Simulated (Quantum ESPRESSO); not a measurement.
Runs of Quantum ESPRESSO 7.5 on GdO. It takes space group P-6m2 (No. 187, hexagonal). Conventional cell: a = 3.113 Å, b = 3.113 Å, c = 3.038 Å, α = 90.00°, β = 90.00°, γ = 120.00°. Gd (site symmetry -6m2) is surrounded by 6 O at 2.35 Å. O (site symmetry -6m2) has 6 Gd at 2.35 Å as nearest neighbours. The cell comes from a database or a generator and needn't be the stable form of this composition.

| level | form of the LDA correlation | gap on the mesh (eV) | pressure (GPa) | moment (μB) | largest force (eV/Å) |
| --- | --- | --- | --- | --- | --- |
| PW91+U | - | none | 37.5 | 0.00 | 0.05 |
| LDA+U | PZ81 | none | 24.0 | 0.00 | (a) |
| RPBE+U | - | none | 42.5 | 0.00 | 0.07 |
| PBEsol+U | - | none | 29.7 | 0.00 | 0.03 |
| revPBE+U | - | none | 41.3 | 0.00 | 0.07 |

Alike in all rows: task single point; potentials or basis SSSP 1.3 efficiency PBE; spin collinear, antiferromagnetic start; Gd f U = 7 eV; cell as given; k mesh 5 × 5 × 4; cutoff (eV) 748; smearing gaussian 0.05 eV; the mesh is coarse, so values aren't converged.

Estimate the missing entries.

(a) 0.02.

Caveats: all runs use coarse meshes; the potentials were made for another functional, which shifts forces and pressure; spin-orbit coupling is left out, which moves the levels of the heavy elements; the pressure on the cell as given is tens of GPa (some runs).

A k mesh can miss the band edges, and the runs leave out spin-orbit coupling on Gd.

A gap of «none» marks a metal or a gap under the smearing width.

Runs at the PBE level aren't shown here.

Wall time of the runs with 4 atoms in the input: LDA+U single point, 75 s; PBEsol+U single point, 86 s; RPBE+U single point, 89 s; PW91+U single point, 90 s; revPBE+U single point, 1.7 min. They ran on 2 MPI ranks of Arm Neoverse V2. This isn't a like-for-like benchmark. The hosts were shared, so the times are rough.
